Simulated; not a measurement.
An input:

```yaml
crystal:
  lattice:
    - [-2.7815382253, 2.7806755996, 1.1879413035]
    - [2.7806755996, -2.7815382253, 1.1879413035]
    - [1.4801263166, 1.4801263166, -1.1895212041]
  atoms:
    - { symbol: Fe, position: [0.9999826528, 1.73472e-05, 0.0] }
    - { symbol: Fe, position: [0.7500173472, 0.2499826528, 0.5] }
hamiltonian:
  xc: revpbe
  pseudopotentials:
    kind: paw
    paw:
      Fe: "pseudopotentials/Fe.paw"
basis:
  ecutwfc: 420
  fft_grid_basis: typed
kpoints:
  mp_grid: { grid: [17, 17, 16], shift: [0, 0, 0] }
magnetization:
  spin_polarized: false
scf:
  occupations: { method: fermi_dirac, width: 0.1 }
  lower_state_search: "off"
output:
  stress: true
```

Terminal output

```
Engine: dft, x86_64-unknown-linux-gnu
Pseudopotentials: kind: paw
Pseudopotential: Fe, paw, valence charge 16, recommended cutoff 420 eV (normal) 
Functional definition: revPBE
  parameter kappa = 1.245
  parameter beta = 0.06672455060314922
  exchange = pbe_x(kappa = kappa, mu = beta*pi^2/3)
  correlation = pbe_c(beta = beta)
Crystal: 2 atoms, lattice volume = 19.554 Å³
Basis set: ecut = 420 eV, 365 PW (Γ)
Bands: 20, of which v1, the nominal top of the filled ones, is band 16 counted from 1 (15 counted from 0)
Symmetry: 4 space group operations
Space group: C2/c (ITA 15), of the structure as read, at distance tolerance 2.7e-5 Å
k-points: 1233 of 4624
Non-local potential: Fe, projectors of the file, l = 0: 3, l = 1: 2, l = 2: 3, l = 3: 1
PAW form: soft (Blöchl's): semilocal exchange-correlation on the pseudo side does not see the compensation charge
PAW frozen core: Fe, regenerated for the run's functional, and the local potential with it (the file was generated under x = pbe(κ = 0.804, μ = 0.2195149727645171), c = pbe(β = 0.06672455060314922))
PAW one-centre angular grid: Fe, 590 points (default); XC on 64 Gauss nodes
Initial density: superposition of atomic densities (neutral atoms: chi_scale 0, normalization atom), corrected by the library's trained network
Initial wavefunctions: pseudopotential atomic-orbital guess
Functional: x = revpbe(κ = 1.245, μ = 0.2195149727645171), c = pbe(β = 0.06672455060314922)
SCF iter   1: F=—  HF=-8967.018258 eV  |F-HF|=—  |Δ(HF+E_count)|=         —  Δρ=7.13e-3  dr2=1.80e-3  ethr=1.77e-3  ⟨swp⟩=4.2  Hψ=92871  notcnv=0
SCF iter   2: F=—  HF=-8967.018411 eV  |F-HF|=—  |Δ(HF+E_count)|=   1.53e-4  Δρ=3.77e-3  dr2=4.73e-4  ethr=5.63e-6  ⟨swp⟩=2.3  Hψ=51074  notcnv=0
SCF iter   3: F=—  HF=-8967.018585 eV  |F-HF|=—  |Δ(HF+E_count)|=   1.73e-4  Δρ=5.42e-4  dr2=1.48e-5  ethr=1.48e-6  ⟨swp⟩=2.4  Hψ=40061  notcnv=0
SCF iter   4: F=—  HF=-8967.018585 eV  |F-HF|=—  |Δ(HF+E_count)|=   4.34e-7  Δρ=1.81e-4  dr2=1.79e-6  ethr=4.62e-8  ⟨swp⟩=2.3  Hψ=41903  notcnv=0
iter 5 did not close the SCF: its close was put off for the readings that it lacked (scf_convergence_deferred on its scf_iter line)
SCF iter   5: F=-8967.018585 eV  HF=-8967.018585 eV  |F-HF|=4.31e-8  |Δ(HF+E_count)|=   3.43e-7  Δρ=3.00e-5  dr2=4.57e-8  ethr=5.58e-9  ⟨swp⟩=2.2  Hψ=36566  notcnv=0
SCF iter   6: F=-8967.018585 eV  HF=-8967.018585 eV  |F-HF|=2.69e-10  |Δ(HF+E_count)|=   5.29e-8  Δρ=3.32e-6  dr2=5.30e-10  ethr=1.43e-10  ⟨swp⟩=3.4  Hψ=103364  notcnv=0
SCF 1 converged in 6 iterations: F = -8967.018585 eV  dr2 = 5.30e-10
SCF converged after 6 iterations
Free energy (F): -8967.018585 eV
Harris-Foulkes:  -8967.018585 eV  (|F-HF|=2.69e-10)
Internal energy: -8966.902115 eV  (E = F + TS)
E sigma→0 (E₀):  -8966.960350 eV
Entropy (-TS):   -0.116469 eV (-58.235 meV/atom)
Fermi energy:    22.260387 eV
--- Per-component energies (eV) ---
  E_band       = -317.417996
  E_kinetic    = 714.589052
  E_local      = -3762.358381  (includes V_loc(G=0)·N_el)
  E_nonlocal   = 426.201175
  E_hartree    = 1602.020202
  E_xc         = -240.190529
  E_vxc        = -309.386843  (∫ρ·V_xc dr)
  E_paw        = -2734.712813  (= ΣΔE_a)
  E_vpaw       = -590.504750  (= ΣTr[D̂ρ^β])
  E_aug_tail   = 0.001662  (compensation charges beyond the density's cutoff)
  E_ewald      = -4972.383852
  E_core_change = -0.068632  (= ΣΔE_core)
  E_smearing   = -0.116469  (= −TS)
  E_closure    = 0.000000  (closes the sum)
  Σ components = -8967.018585   (vs F -8967.018585, Δ=0.00e0)
--- Stress (GPa, compression-positive) ---
       26.463699      -0.456038       0.162674
       -0.456038      26.463699       0.162674
        0.162673       0.162673      25.137893
  P = ⅓ Tr σ = 26.0218 GPa (260.218 kbar)
```

Cost: the revPBE equation of state behind this (2 atoms in its input) took 17 s (wall time) on 2 threads (processor not recorded). The program was a development build.
